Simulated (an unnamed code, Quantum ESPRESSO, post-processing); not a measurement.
# honeycomb ZnO, layer by layer, part 3 of 7

Wanted: polarisability and band edges of honeycomb ZnO, layer by layer.

Quantum ESPRESSO 7.5; plane-wave DFT, PBEsol, GBRV ultrasoft pseudopotentials; geometry by the unnamed code with PAW datasets.

So far. Step 3 (Ground state, 1 layer: no field): The run needed 10 iterations to bring the estimated error under 1e-09 Ry. Step 6 (Potential by pp.x, 1 layer): The slope in the vacuum is 0.100 eV/Å for an applied 0.10 V/Å, as it should be.

**7. Bands along a path, 1 layer: no field**

A bands run reads the converged density and follows the path given under K_POINTS.

File n1.f0.bands.in:

```
&control
  prefix = 'n1.f0.bands'
  outdir = './out'
  pseudo_dir = './pseudo'
  calculation = 'bands'
  tefield = .true.
  dipfield = .true.
/
&system
  ibrav = 0
  nat = 2
  ntyp = 2
  ecutwfc = 40
  ecutrho = 200
  occupations = 'smearing'
  smearing = 'fd'
  degauss = 0.004
  edir = 3
  emaxpos = 0.97
  eopreg = 0.04
  eamp = 0.0
  nbnd = 17
/
&electrons
  conv_thr = 1e-07
  mixing_beta = 0.4
  electron_maxstep = 120
  mixing_mode = 'local-TF'
/
ATOMIC_SPECIES
  O   15.9990  o_pbesol_v1.2.uspp.F.UPF
  Zn  65.3800  zn_pbesol_v1.uspp.F.UPF
CELL_PARAMETERS angstrom
  3.27765608566122 -0.00000000000000 0.00000000000000
  -1.63882804283061 2.83853343505128 0.00000000000000
  0.00000000000000 0.00000000000000 17.00000000000000
ATOMIC_POSITIONS crystal
  O   0.666666666667 0.333333333333 0.499999961124
  Zn  0.333333333333 0.666666666667 0.500000038876
K_POINTS crystal_b
4
  0.0000000000 0.0000000000 0.0000000000 12
  0.5000000000 0.0000000000 0.0000000000 12
  0.3333333333 0.3333333333 0.0000000000 12
  0.0000000000 0.0000000000 0.0000000000 1
```

Run with:

```bash
cp -r out/n1.f0.save out/n1.f0.bands.save
cp out/n1.f0.xml out/n1.f0.bands.xml
OMP_NUM_THREADS=1 mpirun -n 4 pw.x -nk 4 -in n1.f0.bands.in > n1.f0.bands.out
```

Log:

```text
[banner, memory and clock lines left out]
Program PWSCF v.7.5 starts

          URL

     Presently no symmetry can be used with electric field

     Atomic positions and unit cell read from directory:
     ./out/n1.f0.bands.save/

     G-vector sticks info

     bravais-lattice index     =            0
     lattice parameter (alat)  =       6.1939  a.u.
     unit-cell volume          =    1067.3403 (a.u.)^3
     number of atoms/cell      =            2
     number of atomic types    =            2
     number of electrons       =        26.00
     number of Kohn-Sham states=           17
     kinetic-energy cutoff     =      40.0000  Ry
     charge density cutoff     =     200.0000  Ry
     Exchange-correlation= SLA  PW   PSX  PSC
                           (   1   4  10   8   0   0   0)

     celldm(1)=   6.193872  celldm(2)=   0.000000  celldm(3)=   0.000000
     celldm(4)=   0.000000  celldm(5)=   0.000000  celldm(6)=   0.000000

     crystal axes: (cart. coord. in units of alat)
               a(1) = (   1.000000  -0.000000   0.000000 )
               a(2) = (  -0.500000   0.866025   0.000000 )
               a(3) = (   0.000000   0.000000   5.186633 )

     reciprocal axes: (cart. coord. in units 2 pi/alat)
               b(1) = (  1.000000  0.577350 -0.000000 )
               b(2) = (  0.000000  1.154701 -0.000000 )
               b(3) = ( -0.000000 -0.000000  0.192803 )

     PseudoPot. # 1 for O  read from file:
     ./pseudo/o_pbesol_v1.2.uspp.F.UPF
     Pseudo is Ultrasoft + core correction, Zval =  6.0
     Generated by new atomic code, or converted to UPF format
     Using radial grid of  737 points,  5 beta functions with:
                l(1) =   0
                l(2) =   0
                l(3) =   1
                l(4) =   1
                l(5) =   2
     Q(r) pseudized with  8 coefficients,  rinner =    0.900   0.900   0.900
                                                       0.900   0.900

     PseudoPot. # 2 for Zn read from file:
     ./pseudo/zn_pbesol_v1.uspp.F.UPF
     Pseudo is Ultrasoft, Zval = 20.0
     Generated by new atomic code, or converted to UPF format
     Using radial grid of  943 points,  6 beta functions with:
                l(1) =   0
                l(2) =   0
                l(3) =   1
                l(4) =   1
                l(5) =   2
                l(6) =   2
     Q(r) pseudized with  8 coefficients,  rinner =    1.100   1.100   1.100
                                                       1.100   1.100

     atomic species   valence    mass     pseudopotential
     O                 6.00    15.99900     O ( 1.00)
     Zn               20.00    65.38000     Zn( 1.00)

     No symmetry found

   Cartesian axes

     site n.     atom                  positions (alat units)
         1        O      tau(   1) = (   0.5000000   0.2886751   2.5933164  )
         2        Zn     tau(   2) = (  -0.0000000   0.5773503   2.5933168  )

     number of k points=    37  Fermi-Dirac smearing, width (Ry)=  0.0040
                       cart. coord. in units 2pi/alat
        k(    1) = (   0.0000000   0.0000000   0.0000000), wk =   0.0540541
        k(    2) = (   0.0416667   0.0240563   0.0000000), wk =   0.0540541
        k(    3) = (   0.0833333   0.0481125   0.0000000), wk =   0.0540541
        k(    4) = (   0.1250000   0.0721688   0.0000000), wk =   0.0540541
        k(    5) = (   0.1666667   0.0962250   0.0000000), wk =   0.0540541
        k(    6) = (   0.2083333   0.1202813   0.0000000), wk =   0.0540541
        k(    7) = (   0.2500000   0.1443376   0.0000000), wk =   0.0540541
        k(    8) = (   0.2916667   0.1683938   0.0000000), wk =   0.0540541
        k(    9) = (   0.3333333   0.1924501   0.0000000), wk =   0.0540541
        k(   10) = (   0.3750000   0.2165064   0.0000000), wk =   0.0540541
        k(   11) = (   0.4166667   0.2405626   0.0000000), wk =   0.0540541
        k(   12) = (   0.4583333   0.2646189   0.0000000), wk =   0.0540541
        k(   13) = (   0.5000000   0.2886751   0.0000000), wk =   0.0540541
        k(   14) = (   0.4861111   0.3127314   0.0000000), wk =   0.0540541
        k(   15) = (   0.4722222   0.3367877   0.0000000), wk =   0.0540541
        k(   16) = (   0.4583333   0.3608439   0.0000000), wk =   0.0540541
        k(   17) = (   0.4444444   0.3849002   0.0000000), wk =   0.0540541
        k(   18) = (   0.4305556   0.4089564   0.0000000), wk =   0.0540541
        k(   19) = (   0.4166667   0.4330127   0.0000000), wk =   0.0540541
        k(   20) = (   0.4027778   0.4570690   0.0000000), wk =   0.0540541
        k(   21) = (   0.3888889   0.4811252   0.0000000), wk =   0.0540541
        k(   22) = (   0.3750000   0.5051815   0.0000000), wk =   0.0540541
        k(   23) = (   0.3611111   0.5292377   0.0000000), wk =   0.0540541
        k(   24) = (   0.3472222   0.5532940   0.0000000), wk =   0.0540541
        k(   25) = (   0.3333333   0.5773503   0.0000000), wk =   0.0540541
        k(   26) = (   0.3055556   0.5292377   0.0000000), wk =   0.0540541
        k(   27) = (   0.2777778   0.4811252   0.0000000), wk =   0.0540541
        k(   28) = (   0.2500000   0.4330127   0.0000000), wk =   0.0540541
        k(   29) = (   0.2222222   0.3849002   0.0000000), wk =   0.0540541
        k(   30) = (   0.1944444   0.3367877   0.0000000), wk =   0.0540541
        k(   31) = (   0.1666667   0.2886751   0.0000000), wk =   0.0540541
        k(   32) = (   0.1388889   0.2405626   0.0000000), wk =   0.0540541
        k(   33) = (   0.1111111   0.1924501   0.0000000), wk =   0.0540541
        k(   34) = (   0.0833333   0.1443376   0.0000000), wk =   0.0540541
        k(   35) = (   0.0555556   0.0962250   0.0000000), wk =   0.0540541
        k(   36) = (   0.0277778   0.0481125   0.0000000), wk =   0.0540541
        k(   37) = (   0.0000000   0.0000000   0.0000000), wk =   0.0540541

     Dense  grid:    50821 G-vectors     FFT dimensions: (  27,  27, 150)

     Smooth grid:    36573 G-vectors     FFT dimensions: (  25,  25, 135)

     The potential is recalculated from file :
     ./out/n1.f0.bands.save/charge-density

     negative rho (up, down):  5.311E-04 0.000E+00

     Adding external electric field

     Computed dipole along edir(3) :
        Dipole                0.0000 Ry au,          0.0000 Debye
        Dipole field          0.0000 Ry au,

        Potential amp.       -0.0000 Ry
        Total length         30.8403 bohr

     Starting wfcs are   17 randomized atomic wfcs

     Band Structure Calculation
     Davidson diagonalization with overlap

     ethr =  3.85E-10,  avg # of iterations = 36.7

     End of band structure calculation

[...]
-7.9721  -7.9700  -5.7263  -3.3464  -3.2611  -1.4210   1.3791   1.7037
     2.7931

          k = 0.0833 0.0481 0.0000 (  4565 PWs)   bands (ev):

  -126.6722 -81.1707 -80.9472 -80.9471 -20.5676  -9.4431  -9.3829  -8.0232
    -7.9721  -7.9660  -5.6382  -3.6330  -3.3510  -1.1367   1.4445   1.8046
     2.9008

          k = 0.1250 0.0722 0.0000 (  4553 PWs)   bands (ev):

  -126.6722 -81.1707 -80.9474 -80.9471 -20.5287  -9.4556  -9.3258  -8.0813
    -7.9754  -7.9565  -5.5017  -4.0042  -3.4938  -0.7677   1.5506   1.9721
     3.0715

          k = 0.1667 0.0962 0.0000 (  4543 PWs)   bands (ev):

  -126.6722 -81.1707 -80.9476 -80.9472 -20.4775  -9.4658  -9.2481  -8.1496
    -7.9797  -7.9444  -5.3288  -4.4151  -3.6799  -0.3564   1.6930   2.2053
     3.2476

          k = 0.2083 0.1203 0.0000 (  4533 PWs)   bands (ev):

  -126.6722 -81.1706 -80.9478 -80.9473 -20.4172  -9.4678  -9.1526  -8.2208
    -7.9847  -7.9306  -5.1322  -4.8434  -3.8974   0.0798   1.8656   2.5031
     3.4774

          k = 0.2500 0.1443 0.0000 (  4545 PWs)   bands (ev):

  -126.6721 -81.1706 -80.9481 -80.9473 -20.3517  -9.4564  -9.0430  -8.2893
    -7.9900  -7.9158  -5.2745  -4.9242  -4.1333   0.5327   2.0611   2.8640
     3.7632

          k = 0.2917 0.1684 0.0000 (  4553 PWs)   bands (ev):

  -126.6721 -81.1706 -80.9483 -80.9474 -20.2853  -9.4275  -8.9245  -8.3513
    -7.9953  -7.9008  -5.6948  -4.7174  -4.3737   0.9972   2.2711   3.2865
     4.1070

          k = 0.3333 0.1925 0.0000 (  4571 PWs)   bands (ev):

  -126.6721 -81.1706 -80.9485 -80.9475 -20.2227  -9.3801  -8.8042  -8.4043
    -8.0003  -7.8861  -6.0895  -4.6039  -4.5242   1.4668   2.4864   3.7680
     4.5083

          k = 0.3750 0.2165 0.0000 (  4569 PWs)   bands (ev):

  -126.6721 -81.1706 -80.9487 -80.9475 -20.1683  -9.3180  -8.6915  -8.4467
    -8.0046  -7.8717  -6.4410  -4.8084  -4.3572   1.9301   2.6950   4.3010
     4.9595

          k = 0.4167 0.2406 0.0000 (  4568 PWs)   bands (ev):

  -126.6721 -81.1705 -80.9489 -80.9476 -20.1262  -9.2514  -8.5977  -8.4775
    -8.0079  -7.8583  -6.7266  -4.9711  -4.2277   2.3628   2.8788   4.7843
     5.1357

          k = 0.4583 0.2646 0.0000 (  4562 PWs)   bands (ev):

  -126.6721 -81.1705 -80.9490 -80.9476 -20.0995  -9.1978  -8.5348  -8.4961
    -8.0099  -7.8472  -6.9183  -5.0767  -4.1457   2.7095   3.0105   4.6676
     5.6361

          k = 0.5000 0.2887 0.0000 (  4576 PWs)   bands (ev):

  -126.6721 -81.1705 -80.9490 -80.9476 -20.0904  -9.1769  -8.5126  -8.5024
    -8.0106  -7.8426  -6.9869  -5.1133  -4.1176   2.8548   3.0594   4.5517
     5.9838

          k = 0.4861 0.3127 0.0000 (  4570 PWs)   bands (ev):

  -126.6721 -81.1705 -80.9490 -80.9476 -20.0895  -9.1736  -8.5072  -8.5018
    -8.0121  -7.8413  -6.9881  -5.1369  -4.1148   2.8781   3.0665   4.5597
     5.9913

          k = 0.4722 0.3368 0.0000 (  4568 PWs)   bands (ev):

  -126.6721 -81.1705 -80.9490 -80.9476 -20.0868  -9.1639  -8.5003  -8.4915
    -8.0165  -7.8374  -6.9917  -5.2061  -4.1066   2.9460   3.0878   4.5838
     6.0136

          k = 0.4583 0.3608 0.0000 (  4564 PWs)   bands (ev):

  -126.6721 -81.1705 -80.9490 -80.9477 -20.0825  -9.1482  -8.4978  -8.4660
    -8.0235  -7.8300  -6.9974  -5.3169  -4.0935   3.0527   3.1226   4.6252
     6.0501

          k = 0.4444 0.3849 0.0000 (  4592 PWs)   bands (ev):

  -126.6721 -81.1705 -80.9490 -80.9477 -20.0767  -9.1270  -8.4946  -8.4320
    -8.0326  -7.8181  -7.0048  -5.4630  -4.0760   3.1702   3.1892   4.6857
     6.0996

          k = 0.4306 0.4090 0.0000 (  4578 PWs)   bands (ev):

  -126.6721 -81.1705 -80.9489 -80.9478 -20.0699  -9.1013  -8.4909  -8.3917
    -8.0432  -7.7996  -7.0133  -5.6373  -4.0552   3.2290   3.3444   4.7678
     6.1600

          k = 0.4167 0.4330 0.0000 (  4570 PWs)   bands (ev):

  -126.6721 -81.1705 -80.9489 -80.9479 -20.0623  -9.0722  -8.4870  -8.3483
    -8.0546  -7.7716  -7.0219  -5.8318  -4.0323   3.2971   3.5061   4.8743
     6.2283

          k = 0.4028 0.4571 0.0000 (  4558 PWs)   bands (ev):

  -126.6721 -81.1705 -80.9488 -80.9480 -20.0544  -9.0411  -8.4833  -8.3058
    -8.0659  -7.7308  -7.0297  -6.0390  -4.0085   3.3713   3.6624   5.0069
     6.2997

          k = 0.3889 0.4811 0.0000 (  4544 PWs)   bands (ev):

  -126.6721 -81.1705 -80.9488 -80.9481 -20.0468  -9.0099  -8.4800  -8.2685
    -8.0764  -7.6740  -7.0351  -6.2510  -3.9854   3.4477   3.8036   5.1645
     6.3674

          k = 0.3750 0.5052 0.0000 (  4550 PWs)   bands (ev):

  -126.6721 -81.1705 -80.9487 -80.9482 -20.0398  -8.9807  -8.4775  -8.2396
    -8.0852  -7.6003  -7.0366  -6.4598  -3.9645   3.5208   3.9231   5.3397
     6.4224

          k = 0.3611 0.5292 0.0000 (  4556 PWs)   bands (ev):

  -126.6721 -81.1705 -80.9487 -80.9483 -20.0342  -8.9563  -8.4758  -8.2199
    -8.0919  -7.5139  -7.0324  -6.6546  -3.9476   3.5833   4.0166   5.5157
     6.4569

          k = 0.3472 0.5533 0.0000 (  4550 PWs)   bands (ev):

  -126.6721 -81.1705 -80.9487 -80.9483 -20.0304  -8.9395  -8.4750  -8.2088
    -8.0960  -7.4299  -7.0229  -6.8142  -3.9362   3.6269   4.0793   5.6587
     6.4697

          k = 0.3333 0.5774 0.0000 (  4554 PWs)   bands (ev):

  -126.6721 -81.1705 -80.9486 -80.9483 -20.0291  -8.9334  -8.4749  -8.2053
    -8.0974  -7.3881  -7.0193  -6.8826  -3.9321   3.6431   4.1029   5.7156
     6.4707

          k = 0.3056 0.5292 0.0000 (  4534 PWs)   bands (ev):

  -126.6721 -81.1705 -80.9487 -80.9483 -20.0355  -8.9609  -8.4745  -8.2220
    -8.0924  -7.5345  -6.9540  -6.7004  -3.9515   3.5718   3.9759   5.5806
     6.4757

          k = 0.2778 0.4811 0.0000 (  4540 PWs)   bands (ev):

  -126.6721 -81.1705 -80.9487 -80.9481 -20.0566  -9.0405  -8.4703  -8.2896
    -8.0795  -7.7182  -6.8016  -6.3458  -4.0155   3.3735   3.5634   5.4896
     6.0675

          k = 0.2500 0.4330 0.0000 (  4554 PWs)   bands (ev):

  -126.6721 -81.1705 -80.9487 -80.9480 -20.0939  -9.1516  -8.4572  -8.4209
    -8.0621  -7.8165  -6.5794  -5.9299  -4.1291   2.9706   3.1045   5.1701
     5.6660

          k = 0.2222 0.3849 0.0000 (  4542 PWs)   bands (ev):

  -126.6721 -81.1706 -80.9486 -80.9478 -20.1470  -9.2653  -8.5862  -8.4316
    -8.0434  -7.8594  -6.2881  -5.4879  -4.2913   2.3238   2.8159   4.4702
     5.1130

          k = 0.1944 0.3368 0.0000 (  4550 PWs)   bands (ev):

  -126.6721 -81.1706 -80.9484 -80.9476 -20.2132  -9.3598  -8.7558  -8.3915
    -8.0254  -7.8831  -5.9363  -5.0420  -4.4943   1.6804   2.5331   3.8261
     4.5600

          k = 0.1667 0.2887 0.0000 (  4572 PWs)   bands (ev):

  -126.6721 -81.1706 -80.9482 -80.9475 -20.2882  -9.4246  -8.9168  -8.3366
    -8.0095  -7.9017  -5.5355  -4.7255  -4.6122   1.0625   2.2655   3.2613
     4.0864

          k = 0.1389 0.2406 0.0000 (  4550 PWs)   bands (ev):

  -126.6721 -81.1706 -80.9479 -80.9474 -20.3662  -9.4590  -9.0627  -8.2684
    -7.9962  -7.9193  -5.0983  -4.9692  -4.2174   0.4784   2.0180   2.7797
     3.6954

          k = 0.1111 0.1925 0.0000 (  4547 PWs)   bands (ev):

  -126.6722 -81.1706 -80.9477 -80.9473 -20.4409  -9.4683  -9.1890  -8.1910
    -7.9859  -7.9360  -5.2084  -4.6392  -3.8746  -0.0686   1.7973   2.3830
     3.3838

          k = 0.0833 0.1443 0.0000 (  4547 PWs)   bands (ev):

  -126.6722 -81.1707 -80.9474 -80.9472 -20.5062  -9.4611  -9.2917  -8.1113
    -7.9783  -7.9512  -5.4251  -4.1763  -3.5973  -0.5748   1.6126   2.0724
     3.1468

          k = 0.0556 0.0962 0.0000 (  4567 PWs)   bands (ev):

  -126.6722 -81.1707 -80.9472 -80.9471 -20.5571  -9.4470  -9.3675  -8.0394
    -7.9732  -7.9634  -5.6006  -3.7379  -3.3945  -1.0280   1.4732   1.8493
     2.9485

          k = 0.0278 0.0481 0.0000 (  4579 PWs)   bands (ev):

  -126.6722 -81.1707 -80.9471 -80.9471 -20.5892  -9.4344  -9.4139  -7.9881
    -7.9714  -7.9703  -5.7163  -3.3819  -3.2715  -1.3855   1.3865   1.7149
     2.8051

          k = 0.0000 0.0000 0.0000 (  4613 PWs)   bands (ev):

  -126.6722 -81.1707 -80.9470 -80.9470 -20.6002  -9.4296  -9.4296  -7.9742
    -7.9693  -7.9693  -5.7569  -3.2303  -3.2303  -1.5362   1.3571   1.6700
     2.7570

     XML data file, pseudopotentials, collected wavefunctions

```

Numbers from this step:

| Item | Value |
| --- | --- |
| dipole along the normal | 0 e·Å |
| valence top, on the run's zero | -3.230 eV |
| conduction bottom, on the run's zero | -1.536 eV |
| gap by band count | 1.694 eV |

Band numbers count within the set of bands kept for display. Electronic bands along the path, in eV, zero at the highest filled level of the SCF mesh; v1 is the highest filled band, c1 the lowest empty one:

```csv
point,v4,v3,v2,v1,c1,c2,c3,c4
Γ,-4.74,-2.53,0.00,0.00,1.69,4.59,4.90,5.99
halfway,-4.69,-2.04,-1.69,-0.90,3.76,5.29,6.09,6.99
M,-4.61,-3.76,-1.88,-0.89,6.09,6.29,7.78,9.21
halfway,-4.54,-3.79,-2.60,-0.80,6.53,6.74,8.10,9.46
K,-4.16,-3.79,-3.65,-0.70,6.87,7.33,8.95,9.70
halfway,-4.67,-2.31,-1.50,-1.38,4.29,5.50,6.49,7.32
Γ,-4.74,-2.53,0.00,0.00,1.69,4.59,4.90,5.99
```

Along this path the valence top lies at Γ and the conduction bottom at Γ.

**8. Polarisability from the dipole between 0 and 0.1 V/A, 1 layer**

This step gave:

- change of slope in the vacuum: 0.10000 eV/Å
- polarisability a cell: 1.640 Å³
- sheet polarisability 4πα/A: 2.215 Å

The change of the potential energy, second field less first by z:

z (Å), change of the potential energy, second field less first (eV) and a bar from the least value:
```
        0     -0.369 ######
        1     -0.639 
        2     -0.539 ##
        3     -0.439 #####
        4     -0.339 #######
        5     -0.239 #########
        6     -0.140 ############
        7     -0.051 ##############
        8     -0.006 ###############
        9      0.006 ###############
       10      0.052 ################
       11      0.141 ##################
       12      0.240 #####################
       13      0.340 #######################
       14      0.440 #########################
       15      0.540 ############################
       16      0.640 ##############################
```

[end of part 3 of 7]

[Logs are printed without paths, hosts, clocks, repeated set-up lines and the standing remarks that a program may print on its own settings, such as how far it seeks lower states.]

[Hosts, paths, dates, database ids (printed as entryN), source tags and the programs' standing remarks are cut or masked in the printed files.]

[Maps of the electrostatic potential energy from the unnamed code leave out the sawtooth potential of an applied field or a dipole correction, so their vacuum need not be flat; planar profiles and work functions include it.]
